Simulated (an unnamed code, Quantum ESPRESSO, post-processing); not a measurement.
# Charging blue phosphorene, 1 layer, part 3 of 5

How does the Fermi level of blue phosphorene, 1 layer move as charge is added against a counter-electrode?

Quantum ESPRESSO 7.5; plane-wave DFT, PBE, PseudoDojo norm-conserving pseudopotentials; geometry by the unnamed code with PAW datasets.

So far. Step 3 (Ground state: charge -0.028 e): Gauss's law asks for a slope of 180.95 q/A = -0.544 eV/Å in the gap; the run gives -0.545. Step 4 (SCF with pw.x: charge -0.014 e): The electrode's potential over the Fermi level goes from 1.165 to 2.752 eV, the far face's from 4.261 to 4.307 eV.

## 5. Ground state

q2.in

```
&control
  prefix = 'q2'
  outdir = './out'
  pseudo_dir = './pseudo'
  calculation = 'scf'
  tprnfor = .true.
/
&system
  ibrav = 0
  nat = 2
  ntyp = 1
  ecutwfc = 36
  ecutrho = 144
  occupations = 'smearing'
  smearing = 'fd'
  degauss = 0.004
  assume_isolated = 'esm'
  esm_bc = 'bc3'
  tot_charge = 0.0
/
&electrons
  conv_thr = 1e-08
  mixing_beta = 0.4
  electron_maxstep = 120
  mixing_mode = 'local-TF'
  startingpot = 'file'
/
ATOMIC_SPECIES
  P   30.9738  P.dojo-sr-pbe-0.4.1-standard.upf
CELL_PARAMETERS angstrom
  3.27955814815376 0.00000000000000 0.00000000000000
  -1.63977907407688 2.84018066948940 0.00000000000000
  0.00000000000000 0.00000000000000 17.24000000000000
ATOMIC_POSITIONS crystal
  P   0.666666666667 0.333333333333 0.021986117297
  P   0.333333333333 0.666666666667 0.094023163445
K_POINTS automatic
  30 30 1 0 0 0
```

Launch:

```
$ cp -r out/q1.save out/q2.save
$ OMP_NUM_THREADS=1 mpirun -n 2 pw.x -nk 2 -in q2.in > q2.out
```

What it wrote:

```text
[banner, memory and clock lines left out]
Program PWSCF v.7.5 starts
[...]
Message from routine setup:
[...]
number of electrons       =        10.00
     number of Kohn-Sham states=            9
     kinetic-energy cutoff     =      36.0000  Ry
     charge density cutoff     =     144.0000  Ry
[...]
number of k points=    91  Fermi-Dirac smearing, width (Ry)=  0.0040
[...]
Dense  grid:    31667 G-vectors     FFT dimensions: (  24,  24, 125)
     The initial density is read from file :
[...]
Starting wfcs are    8 randomized atomic wfcs +    1 random wfcs
[...]
negative rho (up, down):  7.628E-06 0.000E+00
[...]
estimated scf accuracy    <       0.00375803 Ry
[...]
negative rho (up, down):  8.371E-05 0.000E+00
[...]
estimated scf accuracy    <       0.00177588 Ry
[...]
negative rho (up, down):  8.769E-05 0.000E+00
[...]
estimated scf accuracy    <       0.00012040 Ry
[...]
negative rho (up, down):  6.819E-05 0.000E+00
[...]
estimated scf accuracy    <       0.00009492 Ry
[...]
negative rho (up, down):  1.002E-05 0.000E+00
[...]
estimated scf accuracy    <       0.00004410 Ry
[...]
estimated scf accuracy    <       0.00003400 Ry
[...]
estimated scf accuracy    <       0.00000808 Ry
[...]
estimated scf accuracy    <       0.00001092 Ry
[...]
estimated scf accuracy    <       0.00000583 Ry
[...]
estimated scf accuracy    <       0.00000020 Ry
[...]
estimated scf accuracy    <       0.00000053 Ry
[...]
estimated scf accuracy    <       0.00000031 Ry
[...]
estimated scf accuracy    <       0.00000014 Ry
[...]
the Fermi energy is    -5.1645 ev
!    total energy              =     -27.69688722 Ry
     estimated scf accuracy    <          6.9E-09 Ry
     smearing contrib. (-TS)   =      -0.00000000 Ry
     internal energy E=F+TS    =     -27.69688722 Ry
[...]
one-electron contribution =   -1012.55018596 Ry
     hartree contribution      =     506.51256497 Ry
     xc contribution           =      -8.13810437 Ry
     ewald contribution        =     486.47883814 Ry
     convergence has been achieved in  14 iterations
[...]
Total force =     0.000647     Total SCF correction =     0.000230
[...]
```

Read from the output:

```
Fermi energy                                                   : -5.165 eV
vacuum line at the lower end of the cell, over the Fermi level : 5.166 eV
slope of the potential above                                   : 3.61e-6 eV/Å
vacuum line at the upper end of the cell, over the Fermi level : 5.165 eV
```

The run needed 14 iterations to bring the estimated error under 1e-08 Ry.

The electrode's potential over the Fermi level goes from 2.752 to 5.165 eV, the far face's from 4.307 to 5.166 eV. The neutral sheet has a gap, in which the smearing places the Fermi level.

## 6. Self-consistent run: charge 0.014 e

q3.in, as its differences from the input of step 5:

```diff
@@ -1,3 +1,3 @@
 &control
-  prefix = 'q2'
+  prefix = 'q3'
   outdir = './out'
@@ -18,3 +18,3 @@
   esm_bc = 'bc3'
-  tot_charge = 0.0
+  tot_charge = 0.014
 /
```

Launch:

```
$ cp -r out/q2.save out/q3.save
$ OMP_NUM_THREADS=1 mpirun -n 2 pw.x -nk 2 -in q3.in > q3.out
```

What it wrote:

```text
[banner, memory and clock lines left out]
Program PWSCF v.7.5 starts
[...]
Message from routine setup:
[...]
number of electrons       =         9.99
     number of Kohn-Sham states=            9
     kinetic-energy cutoff     =      36.0000  Ry
     charge density cutoff     =     144.0000  Ry
[...]
number of k points=    91  Fermi-Dirac smearing, width (Ry)=  0.0040
[...]
Dense  grid:    31667 G-vectors     FFT dimensions: (  24,  24, 125)
     The initial density is read from file :
[...]
Starting wfcs are    8 randomized atomic wfcs +    1 random wfcs
[...]
negative rho (up, down):  3.960E-06 0.000E+00
[...]
estimated scf accuracy    <       0.00366833 Ry
[...]
negative rho (up, down):  4.677E-05 0.000E+00
[...]
estimated scf accuracy    <       0.00173792 Ry
[...]
negative rho (up, down):  3.932E-05 0.000E+00
[...]
estimated scf accuracy    <       0.00012559 Ry
[...]
negative rho (up, down):  2.302E-05 0.000E+00
[...]
estimated scf accuracy    <       0.00008097 Ry
[...]
estimated scf accuracy    <       0.00003742 Ry
[...]
estimated scf accuracy    <       0.00002992 Ry
[...]
estimated scf accuracy    <       0.00000657 Ry
[...]
estimated scf accuracy    <       0.00001210 Ry
[...]
negative rho (up, down):  2.763E-07 0.000E+00
[...]
estimated scf accuracy    <       0.00000616 Ry
[...]
negative rho (up, down):  1.862E-07 0.000E+00
[...]
estimated scf accuracy    <       0.00000028 Ry
[...]
negative rho (up, down):  3.329E-07 0.000E+00
[...]
estimated scf accuracy    <       0.00000091 Ry
[...]
negative rho (up, down):  1.825E-06 0.000E+00
[...]
estimated scf accuracy    <       0.00000056 Ry
[...]
estimated scf accuracy    <       0.00000012 Ry
[...]
estimated scf accuracy    <       0.00000002 Ry
[...]
estimated scf accuracy    <       0.00000004 Ry
[...]
estimated scf accuracy    <       0.00000003 Ry
[...]
the Fermi energy is    -7.5506 ev
!    total energy              =     -27.68996687 Ry
     estimated scf accuracy    <          4.2E-10 Ry
     smearing contrib. (-TS)   =      -0.00025950 Ry
     internal energy E=F+TS    =     -27.68970737 Ry
[...]
one-electron contribution =   -1011.40779682 Ry
     hartree contribution      =     505.37002293 Ry
     xc contribution           =      -8.13077163 Ry
     ewald contribution        =     486.47883814 Ry
     convergence has been achieved in  17 iterations
[...]
Total force =     0.000057     Total SCF correction =     0.000039
[...]
```

This step gave:

```
Fermi energy                                                   : -7.551 eV
vacuum line at the lower end of the cell, over the Fermi level : 5.981 eV
slope of the potential above                                   : 0.2725 eV/Å
vacuum line at the upper end of the cell, over the Fermi level : 7.551 eV
```

The electrode's potential over the Fermi level goes from 5.165 to 7.551 eV, the far face's from 5.166 to 5.981 eV. The neutral sheet has a gap, in which the smearing places the Fermi level.

## 7. Self-consistent run: charge 0.028 e

q4.in, as its differences from the input of step 6:

```diff
@@ -1,3 +1,3 @@
 &control
-  prefix = 'q3'
+  prefix = 'q4'
   outdir = './out'
@@ -18,3 +18,3 @@
   esm_bc = 'bc3'
-  tot_charge = 0.014
+  tot_charge = 0.028
 /
```

Launch:

```
$ cp -r out/q3.save out/q4.save
$ OMP_NUM_THREADS=1 mpirun -n 2 pw.x -nk 2 -in q4.in > q4.out
```

What it wrote:

```text
[banner, memory and clock lines left out]
Program PWSCF v.7.5 starts
[...]
Message from routine setup:
[...]
number of electrons       =         9.97
     number of Kohn-Sham states=            9
     kinetic-energy cutoff     =      36.0000  Ry
     charge density cutoff     =     144.0000  Ry
[...]
number of k points=    91  Fermi-Dirac smearing, width (Ry)=  0.0040
[...]
Dense  grid:    31667 G-vectors     FFT dimensions: (  24,  24, 125)
     The initial density is read from file :
[...]
Starting wfcs are    8 randomized atomic wfcs +    1 random wfcs
[...]
negative rho (up, down):  3.850E-06 0.000E+00
[...]
estimated scf accuracy    <       0.00367104 Ry
[...]
negative rho (up, down):  4.701E-05 0.000E+00
[...]
estimated scf accuracy    <       0.00171661 Ry
[...]
negative rho (up, down):  3.944E-05 0.000E+00
[...]
estimated scf accuracy    <       0.00011801 Ry
[...]
negative rho (up, down):  2.185E-05 0.000E+00
[...]
estimated scf accuracy    <       0.00007184 Ry
[...]
estimated scf accuracy    <       0.00003135 Ry
[...]
estimated scf accuracy    <       0.00002625 Ry
[...]
estimated scf accuracy    <       0.00000459 Ry
[...]
estimated scf accuracy    <       0.00000977 Ry
[...]
negative rho (up, down):  3.992E-06 0.000E+00
[...]
estimated scf accuracy    <       0.00000574 Ry
[...]
negative rho (up, down):  8.934E-06 0.000E+00
[...]
estimated scf accuracy    <       0.00000028 Ry
[...]
negative rho (up, down):  5.794E-06 0.000E+00
[...]
estimated scf accuracy    <       0.00000117 Ry
[...]
negative rho (up, down):  9.449E-07 0.000E+00
[...]
estimated scf accuracy    <       0.00000067 Ry
[...]
estimated scf accuracy    <       0.00000008 Ry
[...]
estimated scf accuracy    <       0.00000024 Ry
[...]
estimated scf accuracy    <       0.00000012 Ry
[...]
the Fermi energy is    -9.1396 ev
!    total energy              =     -27.68137844 Ry
     estimated scf accuracy    <          8.6E-09 Ry
     smearing contrib. (-TS)   =      -0.00044058 Ry
     internal energy E=F+TS    =     -27.68093786 Ry
[...]
one-electron contribution =   -1010.25974188 Ry
     hartree contribution      =     504.22324210 Ry
     xc contribution           =      -8.12327622 Ry
     ewald contribution        =     486.47883814 Ry
     convergence has been achieved in  16 iterations
[...]
Total force =     0.000744     Total SCF correction =     0.000165
[...]
```

Numbers from this step:

```
Fermi energy                                                   : -9.140 eV
vacuum line at the lower end of the cell, over the Fermi level : 5.993 eV
slope of the potential above                                   : 0.5449 eV/Å
vacuum line at the upper end of the cell, over the Fermi level : 9.140 eV
```

The electrode's potential over the Fermi level goes from 7.551 to 9.140 eV, the far face's from 5.981 to 5.993 eV.

## 8. SCF with pw.x: charge 0.0559 e

q5.in, as its differences from the input of step 7:

```diff
@@ -1,3 +1,3 @@
 &control
-  prefix = 'q4'
+  prefix = 'q5'
   outdir = './out'
@@ -18,3 +18,3 @@
   esm_bc = 'bc3'
-  tot_charge = 0.028
+  tot_charge = 0.0559
 /
```

Launch:

```
$ cp -r out/q4.save out/q5.save
$ OMP_NUM_THREADS=1 mpirun -n 2 pw.x -nk 2 -in q5.in > q5.out
```

What it wrote:

```text
[banner, memory and clock lines left out]
Program PWSCF v.7.5 starts
[...]
Message from routine setup:
[...]
number of electrons       =         9.94
     number of Kohn-Sham states=            9
     kinetic-energy cutoff     =      36.0000  Ry
     charge density cutoff     =     144.0000  Ry
[...]
number of k points=    91  Fermi-Dirac smearing, width (Ry)=  0.0040
[...]
Dense  grid:    31667 G-vectors     FFT dimensions: (  24,  24, 125)
     The initial density is read from file :
[...]
Starting wfcs are    8 randomized atomic wfcs +    1 random wfcs
[...]
negative rho (up, down):  1.626E-05 0.000E+00
[...]
estimated scf accuracy    <       0.01438159 Ry
[...]
negative rho (up, down):  1.895E-04 0.000E+00
[...]
estimated scf accuracy    <       0.00666817 Ry
[...]
negative rho (up, down):  1.896E-04 0.000E+00
[...]
estimated scf accuracy    <       0.00049695 Ry
[...]
negative rho (up, down):  1.173E-04 0.000E+00
[...]
estimated scf accuracy    <       0.00020205 Ry
[...]
estimated scf accuracy    <       0.00007775 Ry
[...]
estimated scf accuracy    <       0.00001208 Ry
[...]
estimated scf accuracy    <       0.00000863 Ry
[...]
negative rho (up, down):  1.257E-04 0.000E+00
[...]
estimated scf accuracy    <       0.00002191 Ry
[...]
negative rho (up, down):  6.417E-05 0.000E+00
[...]
estimated scf accuracy    <       0.00000410 Ry
[...]
negative rho (up, down):  3.777E-05 0.000E+00
[...]
estimated scf accuracy    <       0.00000250 Ry
[...]
negative rho (up, down):  3.171E-06 0.000E+00
[...]
estimated scf accuracy    <       0.00000048 Ry
[...]
negative rho (up, down):  2.426E-05 0.000E+00
[...]
estimated scf accuracy    <       0.00000157 Ry
[...]
negative rho (up, down):  4.306E-07 0.000E+00
[...]
estimated scf accuracy    <       0.00000048 Ry
[...]
negative rho (up, down):  2.960E-06 0.000E+00
[...]
estimated scf accuracy    <       0.00000025 Ry
[...]
negative rho (up, down):  4.750E-06 0.000E+00
[...]
estimated scf accuracy    <       0.00000023 Ry
[...]
negative rho (up, down):  3.969E-06 0.000E+00
[...]
estimated scf accuracy    <       0.00000019 Ry
[...]
negative rho (up, down):  6.136E-06 0.000E+00
[...]
estimated scf accuracy    <       0.00000003 Ry
[...]
the Fermi energy is   -12.2923 ev
!    total energy              =     -27.65940559 Ry
     estimated scf accuracy    <          3.0E-09 Ry
     smearing contrib. (-TS)   =      -0.00072194 Ry
     internal energy E=F+TS    =     -27.65868365 Ry
[...]
one-electron contribution =   -1007.95239167 Ry
     hartree contribution      =     501.92280849 Ry
     xc contribution           =      -8.10793861 Ry
     ewald contribution        =     486.47883814 Ry
     convergence has been achieved in  18 iterations
[...]
Total force =     0.002101     Total SCF correction =     0.000127
[...]
```

Numbers from this step:

| Property | Result |
| --- | --- |
| Fermi energy | -12.29 eV |
| vacuum line at the lower end of the cell, over the Fermi level | 5.972 eV |
| slope of the potential above | 1.088 eV/Å |
| vacuum line at the upper end of the cell, over the Fermi level | 12.29 eV |

The electrode's potential over the Fermi level goes from 9.140 to 12.293 eV, the far face's from 5.993 to 5.972 eV.

Gauss's law asks for a slope of 180.95 q/A = 1.086 eV/Å in the gap; the run gives 1.088.

Each curve counts from the Fermi level of its own run.

The runs together. Table of potential energy by z:

```
z (Å)  potential at -0.028 e (eV)  potential at -0.014 e (eV)  potential at 0 e (eV)  potential at 0.014 e (eV)  potential at 0.028 e (eV)  potential at 0.0559 e (eV)
   -8                        4.26                        4.31                   5.17                       5.98                       5.99                        5.97
   -7                        4.26                        4.31                   5.17                       5.98                       5.99                        5.97
   -6                        4.26                        4.31                   5.17                       5.98                       5.99                        5.97
   -5                        4.26                        4.31                   5.17                       5.98                       5.99                        5.97
   -4                        4.26                        4.31                   5.17                       5.98                       5.99                        5.97
   -3                        4.26                        4.30                   5.16                       5.98                       5.99                        5.97
   -2                        4.20                        4.25                   5.11                       5.92                       5.94                        5.91
   -1                        3.30                        3.34                   4.20                       5.02                       5.03                        5.01
    0                       -8.78                       -8.74                  -7.89                      -7.07                      -7.04                       -7.04
    1                       -10.2                       -10.2                  -9.33                      -8.50                      -8.48                       -8.48
    2                       -8.76                       -8.71                  -7.85                      -7.02                      -6.99                       -6.96
    3                        3.13                        3.26                   4.21                       5.13                       5.24                        5.45
    4                        3.60                        3.94                   5.11                       6.25                       6.59                        7.24
    5                        3.13                        3.73                   5.16                       6.56                       7.17                        8.36
    6                        2.59                        3.46                   5.16                       6.84                       7.71                        9.45
    7                        2.04                        3.19                   5.16                       7.11                       8.26                        10.5
    8                        1.50                        2.92                   5.16                       7.38                       8.80                        11.6
```

## 9. Potential against charge, and the capacitance

The electrode's potential less the Fermi level by charge of the slab:

```
charge of the slab (1e13 e/cm²)  electrode's potential less the Fermi level (eV)
                          -3.01                                             1.16
                          -1.50                                             2.75
                           0.00                                             5.16
                           1.50                                             7.55
                           3.01                                             9.14
                           6.00                                             12.3
```

Slopes between neighbouring charges; a slope that includes zero charge spans the gap. The differential capacitance by charge of the slab:

```
charge of the slab (1e13 e/cm²)  differential capacitance (μF/cm²)
                          -2.25                               1.52
                          -0.75                              0.998
                           0.75                               1.01
                           2.25                               1.52
                           4.50                               1.52
```

(Part 3 of 5 ends here.)

[Logs are printed without paths, hosts, clocks, repeated set-up lines and the standing remarks that a program may print on its own settings, such as how far it seeks lower states.]

[Hosts, paths, dates, database ids (printed as entryN), source tags and the programs' standing remarks are cut or masked in the printed files.]

[Maps of the electrostatic potential energy from the unnamed code leave out the sawtooth potential of an applied field or a dipole correction, so their vacuum need not be flat; planar profiles and work functions include it.]
